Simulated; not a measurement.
Elements on the sites of an ideal zinc blende lattice, at a guessed lattice constant:

```
CELL_PARAMETERS angstrom
-4.83050 -4.83050 0.00000
0.00000 4.83050 4.83050
-4.83050 4.83050 -4.83050
ATOMIC_POSITIONS crystal
N 0.33333 0.16667 0.91667
N 0.83333 0.16667 0.91667
N 0.50000 0.50000 0.25000
N 0.00000 0.50000 0.25000
N 0.33333 0.66667 0.91667
N 0.83333 0.66667 0.91667
N 0.66667 0.83333 0.58333
N 0.16667 0.83333 0.58333
N 0.50000 0.00000 0.25000
N 0.00000 0.00000 0.25000
Al 0.66667 0.33333 0.33333
Al 0.16667 0.33333 0.33333
Ga 0.50000 0.00000 0.00000
Ga 0.00000 0.00000 0.00000
Ga 0.83333 0.16667 0.66667
Ga 0.33333 0.16667 0.66667
Ga 0.50000 0.50000 0.00000
Ga 0.00000 0.50000 0.00000
Ga 0.16667 0.83333 0.33333
In 0.83333 0.66667 0.66667
In 0.33333 0.66667 0.66667
In 0.66667 0.83333 0.33333
Sb 0.66667 0.33333 0.58333
Sb 0.16667 0.33333 0.58333
```

Cell and atoms were relaxed without symmetry on coarser meshes and computed once more. Theory: DFT PBE, scalar-relativistic, plane waves, PAW.

Plane waves to 420 eV, a k mesh through Γ of 6×5×4 on the computed 24-atom cell and Gaussian smearing (0.10 eV); no spin polarisation.

The relaxation ran on 2×2×2 (shifted) and then 4×3×3 k points with a smearing of 0.1 eV, from sites shaken by 0.02 Å.

Question: What does the relaxation give?

Answer: A volume of 16.91 Å³/atom and no gap on the mesh. It lies 0.11 eV/atom below the elements' standard states (static lattices, no corrections for gases). The atoms leave their sites by 0.65 Å (root mean square) and 1.15 Å at most, and the cell stretches by up to 17.4 % at fixed volume, so the lattice hasn't survived.

```
CELL_PARAMETERS angstrom
-4.66730 -4.66411 0.00155
-0.77333 5.44004 5.90528
-4.93804 4.93736 -4.61089
ATOMIC_POSITIONS crystal
N 0.28180 0.06337 0.92021
N 0.78178 0.06336 0.93118
N 0.43932 0.37859 0.16820
N 0.94291 0.38576 0.17566
N 0.34911 0.70178 0.96442
N 0.85291 0.70181 0.96439
N 0.68584 0.87149 0.59964
N 0.19004 0.87994 0.58454
N 0.50171 0.02482 0.24607
N 0.02332 0.02482 0.24603
Al 0.64223 0.28428 0.22654
Al 0.14218 0.28430 0.22652
Ga 0.48142 0.97158 0.01090
Ga 0.99035 0.97157 0.01088
Ga 0.80035 0.10065 0.71012
Ga 0.30471 0.10932 0.70296
Ga 0.55695 0.61373 0.07446
Ga 0.04209 0.58399 0.03369
Ga 0.23028 0.96040 0.36179
In 0.85671 0.71153 0.69761
In 0.35503 0.71155 0.69761
In 0.67898 0.85771 0.33587
Sb 0.68411 0.36037 0.55672
Sb 0.17643 0.36039 0.55673
```

The final mesh leaves forces up to 0.25 eV/Å and stresses up to 0.2 GPa: the relaxation ran on a coarser mesh, so the cell's shape, its bonds and its energy belong partly to that mesh.

Spin-orbit coupling is left out, which matters for the bands of heavy elements.

Cost: 2 runs of about 32 core-minutes in all (earlier runs that led there not counted), on Intel Xeon Platinum 8259CL (Skylake/Cascade Lake) (shared hosts).